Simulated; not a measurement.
A single-point calculation of Sr₃CaF₈ on the sites of the fluorite structure (relaxed group Cmmm) with the program, at the level r2SCAN. The geometry is the r2SCAN minimum.

Input (YAML):
```yaml
crystal:
  lattice:
    - [4.0283627382, -5.7107862316, 0.0]
    - [4.0283627382, 5.7107862316, 0.0]
    - [0.0, 0.0, 4.0363218133]
  atoms:
    - { symbol: Sr, position: [0.0, 0.5, 0.0] }
    - { symbol: F, position: [0.3807305713, 0.1369832383, 0.5] }
    - { symbol: F, position: [0.1369832383, 0.3807305713, 0.5] }
    - { symbol: Ca, position: [0.5, 0.5, 0.5] }
    - { symbol: F, position: [0.8743796212, 0.1256203788, 0.0] }
    - { symbol: F, position: [0.6183878337, 0.3816121663, 0.0] }
    - { symbol: Sr, position: [0.0, 0.0, 0.5] }
    - { symbol: F, position: [0.3816121663, 0.6183878337, 0.0] }
    - { symbol: F, position: [0.1256203788, 0.8743796212, 0.0] }
    - { symbol: Sr, position: [0.5, 0.0, 0.0] }
    - { symbol: F, position: [0.8630167617, 0.6192694287, 0.5] }
    - { symbol: F, position: [0.6192694287, 0.8630167617, 0.5] }
kpoints:
  mp_grid: { grid: [4, 4, 6] }
  band_path:
    path:
      - [0.0, 0.0, 0.0]
      - [-0.5, 0.5, 0.0]
      - [-0.3743956923, 0.6256043077, 0.0]
      - [0.3743956923, 0.3743956923, 0.0]
      - [0.0, 0.0, 0.5]
      - [0.3743956923, 0.3743956923, 0.5]
      - [-0.3743956923, 0.6256043077, 0.5]
      - [-0.5, 0.5, 0.5]
      - [0.0, 0.5, 0.0]
      - [-0.005208, 0.0, 0.0]
    npoints: 1
hamiltonian:
  xc: r2scan
scf:
  occupations: { method: fixed }
  n_extra_bands: 7
output:
  forces: true
  stress: true
  eigenvalues: true
  write_density: true
  write_potential: true
  elf: true
  volumetric_format: npy
```

Wall time 7.8 s on 1 × NVIDIA H100 80GB HBM3 with 2 threads of AMD EPYC 7R13 Processor (Zen 3), on a shared host; peak host memory 1.5 GiB.

Question: What will the output look like, and what does it show?

Answer: Main lines of the log:
```
Functional definition: r2SCAN
  parameter k0 = 0.174
  parameter k1 = 0.065
  parameter a1 = 4.9479
  exchange = r2scan_x(k0 = k0, k1 = k1, a1 = a1)
  correlation = r2scan_c
Crystal: 12 atoms, lattice volume = 185.712 Å³
Basis set: ecut = 500 eV, 4745 PW (Γ)
Bands: 55, of which v1, the nominal top of the filled ones, is band 48 counted from 1 (47 counted from 0)
Symmetry: 8 space group operations
Space group: Cmmm (ITA 65)
k-points: 28 of 96
preconditioner: auto → Resta (q_TF=auto, 2.444 Å⁻¹)  ε∞=3.0  [insulator: Δε(μ)=7.805 eV  ℏωp=25.6 eV]
SCF 1 converged in 7 iterations: F = -18992.645093 eV  dr2 = 2.63e-8
Free energy (F): -18992.645093 eV
Fermi energy:    2.782762 eV
--- Stress (GPa, compression-positive) ---
        0.023976       0.000000       0.000000
        0.000000       0.023765       0.000000
        0.000000       0.000000       0.024344
  P = ⅓ Tr σ = 0.0240 GPa (0.240 kbar)
--- Band table (eV; the first three rows and the last of 28) ---
  k-point 0: bands = […, 2.4237, 2.4432, 2.5532, 2.5864, 2.5903, 2.7828, 10.3029, 11.4201, 12.8548, 12.8695, …]
  k-point 1: bands = […, 2.4508, 2.4838, 2.4888, 2.5233, 2.5619, 2.7602, 10.7435, 11.5666, 12.3837, 12.4402, …]
  k-point 2: bands = […, 2.4428, 2.5184, 2.5436, 2.5775, 2.5955, 2.7297, 11.6093, 11.7672, 11.9591, 11.9879, …]
  k-point 27: bands = […, 2.3549, 2.3956, 2.4597, 2.4910, 2.7208, 2.7726, 11.2097, 11.5562, 12.9321, 13.1056, …]
```
Iteration counts and the last digits belong to this one run.

The rows of the band table are 0: (0, 0, 0) = Γ, 1: (0, 0, 1/6), 2: (0, 0, 1/3), 27: (-1/2, -1/2, -1/2) = T.

The file bands.tsv (bands near the Fermi energy, numbered from 0, rounded):
```tsv
# k_distance	band_43	band_44	band_45	band_46	band_47	band_48	band_49	band_50	band_51
# fermi_ev = 2.782762
# [0, 0, 0] at k_distance = 0.000000
# [-0.5, 0.5, 0] at k_distance = 0.550116
# [-0.3743956923, 0.6256043077, 0] at k_distance = 0.746025
# [0.3743956923, 0.3743956923, 0] at k_distance = 1.419233
# [0, 0, 0.5] at k_distance = 2.392273
# [0.3743956923, 0.3743956923, 0.5] at k_distance = 2.976232
# [-0.3743956923, 0.6256043077, 0.5] at k_distance = 3.649440
# [-0.5, 0.5, 0.5] at k_distance = 3.845350
# [0, 0.5, 0] at k_distance = 4.758314
# [-0.005208, 0, 0] at k_distance = 5.237189
# levels_relative_to = fermi_ev
0.000	-0.340	-0.230	-0.196	-0.192	0.000	7.520	8.637	10.072	10.087
0.550	-0.266	-0.241	-0.173	-0.161	-0.076	8.787	9.142	9.186	9.577
0.746	-0.278	-0.275	-0.214	-0.171	-0.087	8.895	8.966	9.267	9.356
1.419	-0.278	-0.275	-0.214	-0.171	-0.087	8.895	8.966	9.267	9.356
2.392	-0.301	-0.221	-0.128	-0.105	-0.053	8.806	9.029	9.138	9.571
2.976	-0.351	-0.314	-0.256	-0.140	-0.059	8.530	8.862	9.811	9.855
3.649	-0.351	-0.314	-0.256	-0.140	-0.059	8.530	8.862	9.811	9.855
3.845	-0.387	-0.323	-0.292	-0.062	-0.010	8.427	8.773	10.149	10.323
4.758	-0.366	-0.330	-0.300	-0.237	-0.140	8.681	8.808	9.173	9.219
5.237	-0.340	-0.230	-0.196	-0.192	0.000	7.520	8.637	10.072	10.087
```
In order the rows are Γ, Y, C₀, Σ₀, Z, A₀, E₀, T, S, Γ–S (0.01).

Planar averages along the third cell vector, from rho_z.tsv and v_z.tsv (valence density with its augmentation; electrostatic potential energy of an electron, of which only differences have a meaning):
```tsv
z (Å)	ρ (e/Å³)	v_es (eV)
0.00	1.053	-5.22
0.27	0.805	-2.62
0.54	0.396	3.23
0.81	0.174	7.03
1.08	0.127	7.50
1.35	0.245	6.11
1.61	0.586	1.32
1.88	1.018	-2.59
2.02	1.093	-3.13
2.29	0.823	-1.01
2.56	0.384	3.91
2.83	0.163	7.16
3.09	0.131	7.47
3.36	0.260	5.78
3.63	0.586	0.18
3.90	0.983	-4.55
```

With r2SCAN the gap is 7.52 eV and direct, at Γ. The mean stress is close to zero (0.02 GPa).

Spin-unpolarised throughout. Whether this structure exists isn't addressed.
